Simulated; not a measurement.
# Mg₄Se under compression: one row to predict

It was reached by relaxing an invented guess, and it needn't be the stable form of this composition.

All numbers below come from DFT PBE, scalar-relativistic, plane waves, PAW. Plane waves to 420 eV, a 12×12×2 mesh through Γ for the 10-atom cell and 0.10 eV Gaussian smearing; no spin polarisation.

```cif
data_structure
_symmetry_space_group_name_H-M 'P-3m1'
_symmetry_Int_Tables_number 164
_cell_length_a 3.6362
_cell_length_b 3.6362
_cell_length_c 21.2203
_cell_angle_alpha 90.000
_cell_angle_beta 90.000
_cell_angle_gamma 120.000
_cell_volume 242.98
loop_
_atom_site_label
_atom_site_type_symbol
_atom_site_symmetry_multiplicity
_atom_site_Wyckoff_symbol
_atom_site_fract_x
_atom_site_fract_y
_atom_site_fract_z
_atom_site_occupancy
Mg1 Mg 1 a 0.00000 0.00000 0.00000 1
Mg2 Mg 2 d 0.66667 0.33333 0.15599 1
Mg3 Mg 2 d 0.66667 0.33333 0.61408 1
Mg4 Mg 1 b 0.00000 0.00000 0.50000 1
Mg5 Mg 2 c 0.00000 0.00000 0.27146 1
Se1 Se 2 d 0.66667 0.33333 0.92182 1
```

The cell was set to several volumes, with shape and atoms relaxed at each where symmetry leaves them free. Pressure is positive in compression, and energies count from the lowest row. No row has a gap on its mesh.

| row | V (Å³/atom) | P (GPa) | ΔE (meV/atom) |
| --- | --- | --- | --- |
| 1 | 21.382 | 5.77 | 46.9 |
| 2 | 22.111 | ? | ? |
| 3 | 22.840 | 2.44 | 10.4 |
| 4 | 23.569 | 1.12 | 2.4 |
| 5 | 24.298 | 0.01 | 0.0 |
| 6 | 25.027 | -0.97 | 2.3 |
| 7 | 25.756 | -1.80 | 8.7 |
| 8 | 26.728 | -2.71 | 22.4 |

Question: Find B = −V·ΔP/ΔV from rows 4 and 6 and from rows 1 and 3, and from the two its slope B′ and its value B0 at zero pressure.

Answer: Rows 4 and 6 give −(23.569 + 25.027)/2 × (-0.97 − (1.12))/(25.027 − 23.569) = 34.8 GPa at a mean pressure of 0.08 GPa. Rows 1 and 3 give −(21.382 + 22.840)/2 × (2.44 − (5.77))/(22.840 − 21.382) = 50.5 GPa at a mean pressure of 4.10 GPa. So B′ = (50.5 − 34.8)/(4.10 − (0.08)) = 3.91 and B0 = 34.8 − 3.91 × (0.08) = 34.5 GPa. A third-order Birch–Murnaghan fit to all the energies gives B0 = 34.7 GPa and B′ = 4.2.

Question: Estimate the pressure and energy of row 2.

Answer: From row 5, V0 = 24.298 × (1 + (0.01)/34.5) = 24.305 Å³/atom. Murnaghan's form P = (B0/B′)·[(V0/V)^B′ − 1] gives (34.5/3.91) × [(24.305/22.111)^3.91 − 1] = 3.95 GPa; the computed pressure is 3.97 GPa, so the estimate is off by -0.02 GPa. The work of compression from row 3, with the mean of the two pressures, gives ΔE = 10.4 + (3.95 + 2.44)/2 × (22.840 − 22.111)/160.2 × 1000 = 24.9 meV/atom (1 eV/Å³ = 160.2 GPa); the computed value is 24.9 meV/atom.

All volumes keep the k mesh of the relaxed cell. Symmetry constrained the relaxation, so the result can be a saddle point.

Wall time of the runs with 10 atoms in the input, where recorded: PBE cell relaxation (2 runs), 26 to 92 s each; PBE fixed-volume relaxation (7 runs), 79 s to 2.3 min each. They ran on one thread of Intel Xeon Platinum 8488C (Sapphire Rapids). Launch command: `dft run input.yaml --threads 1 --pin off --max-ram 2560MiB --backend cpu --events-out ev --progress --plain --runs-dir out`. The times give a sense of scale, and aren't a controlled comparison. The hosts were shared, so the times are rough. The program was a development build.
